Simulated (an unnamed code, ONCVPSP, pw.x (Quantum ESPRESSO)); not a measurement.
## What a changed setting does to a pw.x run (bcc Hf)

Potential: optimised norm-conserving Vanderbilt (ONCV), ONCVPSP 4.0.1, PBEsol; core [Kr] 4d10 4f14, reference 5s2 5p6 5d2 6s1.5 6p0.5; waves: 5s+6s: rc 1.95 bohr, ncon 4, nbas 8, qcut 6.1 1/bohr, 2 projectors; 5p+6p: rc 2.60 bohr, ncon 4, nbas 8, qcut 6.3 1/bohr, 2 projectors; 5d: rc 2.50 bohr, ncon 4, nbas 8, qcut 6.6 1/bohr, 2 projectors, debl 3.7 Ha; local part: polynomial inside 1.85 bohr (lpopt 5, dvloc0 -1 Ha); core correction: none.

The reference run (k-mesh 13³, cutoffs 40/160 Ry, Fermi–Dirac 0.01 Ry, mixing_beta 0.4, conv_thr 1e-9, no spin) gives -0.33 GPa at 21.370 Å³/atom, where all-electron LAPW gives 0.10 GPa. This run, with its own iteration cap, changes electron_maxstep to 2, a wrong or extreme entry chosen on purpose.

```
&control
  calculation='scf', prefix='x', pseudo_dir='./', outdir='./tmp', tstress=.true., disk_io='none'
/
&system
  ibrav=0, nat=1, ntyp=1, ecutwfc=40, ecutrho=160, nbnd=14,
  occupations='smearing', smearing='fd', degauss=0.01
/
&electrons
  conv_thr=1e-09, mixing_beta=0.4, electron_maxstep=2
/
ATOMIC_SPECIES
Hf 1.0 Hf.UPF
CELL_PARAMETERS angstrom
  -1.74816133 1.74816133 1.74816133
  1.74816133 -1.74816133 1.74816133
  1.74816133 1.74816133 -1.74816133
ATOMIC_POSITIONS crystal
Hf 0.0000 0.0000 0.0000
K_POINTS automatic
13 13 13 0 0 0
```

```bash
pw.x < Hf.scf.in > Hf.scf.out
```

Task: How does the run end?

Result: It does not reach self-consistency within its iteration cap.

```
Message from routine setup:
     using ibrav=0 with symmetry is DISCOURAGED, use correct ibrav instead
     lattice parameter (alat)  =       5.7219  a.u.
     unit-cell volume          =     144.2119 (a.u.)^3
     number of electrons       =        12.00
     number of Kohn-Sham states=           14
     kinetic-energy cutoff     =      40.0000  Ry
     charge density cutoff     =     160.0000  Ry
     scf convergence threshold =      1.0E-09
     Exchange-correlation= PBESOL
     number of k points=    84  Fermi-Dirac smearing, width (Ry)=  0.0100
     iteration #  1     ecut=    40.00 Ry     beta= 0.40
     total energy              =     -99.87454949 Ry
     estimated scf accuracy    <       0.02417450 Ry
     iteration #  2     ecut=    40.00 Ry     beta= 0.40
     total energy              =     -99.87401343 Ry
     estimated scf accuracy    <       0.00396283 Ry
     convergence NOT achieved after   2 iterations: stopping
     Message from routine punch:
     Nothing written, as per user request (disk_io='none')
```

The run took about 5.8 s on one core of a shared host (AMD EPYC 7R43 64-Core Processor, 256 threads, 1004 GiB, load 184).

The version of Quantum ESPRESSO was 7.5.
